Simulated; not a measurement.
Two states of MnV$_{2}$O$_{5}$

```
CELL_PARAMETERS angstrom
-0.06592 3.62184 0.02546
4.61472 -1.89752 -0.00690
2.56035 -0.09350 -6.21815
ATOMIC_POSITIONS crystal
Mn 0.00548 0.99764 0.99924
V 0.81796 0.62085 0.63690
V 0.18504 0.37219 0.35549
O 0.64033 0.31511 0.87579
O 0.32990 0.68369 0.10811
O 0.96067 0.94386 0.69454
O 0.69361 0.39451 0.45684
O 0.30740 0.60311 0.57310
```

Method: PBE; PAW, plane waves to 420 eV, 6×4×3 (shifted by 0.5, 0.5, 0.5 steps) mesh, fermi-dirac occupations (width 0.1 eV), atoms fixed. The cell carries a charge of +2 e on a uniform background.

State A: Mn1 up, V3 up (collinear spin). State B: no moments (no spin polarisation).

Task: Which state is lower, and how do they differ?

Result: State A is lower by 422.4 meV an atom at zero smearing; in free energy at this smearing B lies +398.2 meV an atom from A.

```tsv
state	free energy (meV/atom)	largest moment in a small sphere (μB)	net moment (μB/cell)	gap on mesh (eV)	pressure (GPa)	largest force (eV/Å)
A	0.0	3.96	5.00	0.25	n/a	4.43
B	398.2	0.00	0.00	metal	n/a	4.03
```

Origin: a cell with a point defect, so it need not be a known compound. Caveats: semilocal functionals often miss the gap of such magnets; the k mesh is coarse if the cell is a metal; atoms or cell far from equilibrium; charged cell with a uniform background; the gap is not wide against the smearing; odd electron count without spin polarisation, so a magnetic state may lie lower; correlation that this level lacks may open a gap in such a compound.

Of two timed runs behind this (inputs of 8 atoms), the shorter took 14 s of wall time and the longer 29 s, on one thread (processor not recorded). The program was a development build.
